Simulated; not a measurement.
Here is an unrelaxed guess for Mg₃ZnS₄.

```yaml
crystal:
  lattice:
    - [3.83945, 0.00000, 0.00000]
    - [0.00000, 3.83945, 0.00000]
    - [0.00000, 0.00000, 10.85961]
  atoms:
    - { symbol: Mg, position: [0.00000, 0.00000, 0.75000] }
    - { symbol: Mg, position: [0.00000, 0.00000, 0.25000] }
    - { symbol: Mg, position: [0.50000, 0.50000, 0.50000] }
    - { symbol: Zn, position: [0.50000, 0.50000, 0.00000] }
    - { symbol: S, position: [0.00000, 0.00000, 0.00000] }
    - { symbol: S, position: [0.50000, 0.50000, 0.25000] }
    - { symbol: S, position: [0.00000, 0.00000, 0.50000] }
    - { symbol: S, position: [0.50000, 0.50000, 0.75000] }
```

Computed with DFT PBE, scalar-relativistic, plane waves, PAW. Settings: cutoff 420 eV, Γ-centred mesh 4×4×2 on the computed 8-atom cell, Gaussian smearing of 0.10 eV; no spin polarisation.

Energies over the elements count from the elements' standard structures at the same level, with no fitted energy shifts.

Question: Estimate its pressure, forces and energy as it stands.

Answer: The pressure is -7.4 GPa (the mean over three directions, positive in compression), the largest force is 0.16 eV/Å, and the energy is −1.13 eV/atom against the elements. The shortest distance is 2.71 Å.

Question: Is it a good guess?

Answer: A fair one: relaxing gains about 0.07 eV/atom in 11 ionic steps and ends at −1.203 eV/atom on the finer mesh. The symmetry stays P4/mmm (No. 123). The volume per atom shrinks by 12.2 %, from 20.0 to 17.6 Å³. The shortest distance goes from 2.71 Å (Mg–S and Zn–S) to 2.56 Å (Zn–S). Conventional cell: a = 3.677 Å, c = 10.397 Å. Mg on a site of symmetry 4mm has 6 S at 2.57–2.63 Å; Zn has 6 S at 2.56–2.60 Å; S on a site of symmetry 4/mmm is surrounded by 2 Mg at 2.57 Å and 4 Zn at 2.60 Å; 3 more sites not described.

The last run used an 8×8×4 mesh (in the run's order of axes) for its 8-atom cell and Gaussian smearing of 0.02 eV. The reference form of S is held partly by dispersion forces, which this level lacks. The relaxation can't lower the symmetry of the start, and the grade says only how near the guess is to its own end. A later test with randomly moved atoms ended 1 meV/atom lower on a coarse mesh, in Pmm2 at a loose tolerance, which is no clear verdict on its stability. Another cell of Mg3ZnS4 relaxed alike, in P-4m2, lies 68 meV/atom lower, so this cell isn't the stable form at this level.

Wall time of the runs with 8 atoms in the input, where recorded: PBE single point, 11 s; PBE cell relaxation (4 runs), 32 s to 2.1 min each. They ran on one thread of Intel Xeon at 2.5 GHz (Skylake/Cascade Lake). Launch command: `dft run input.yaml --threads 1 --pin off --max-ram 2560MiB --backend cpu --events-out ev --progress --plain --runs-dir out`. The times give a sense of scale, and aren't a controlled comparison. The hosts were shared, so the times are rough. The program was a development build.
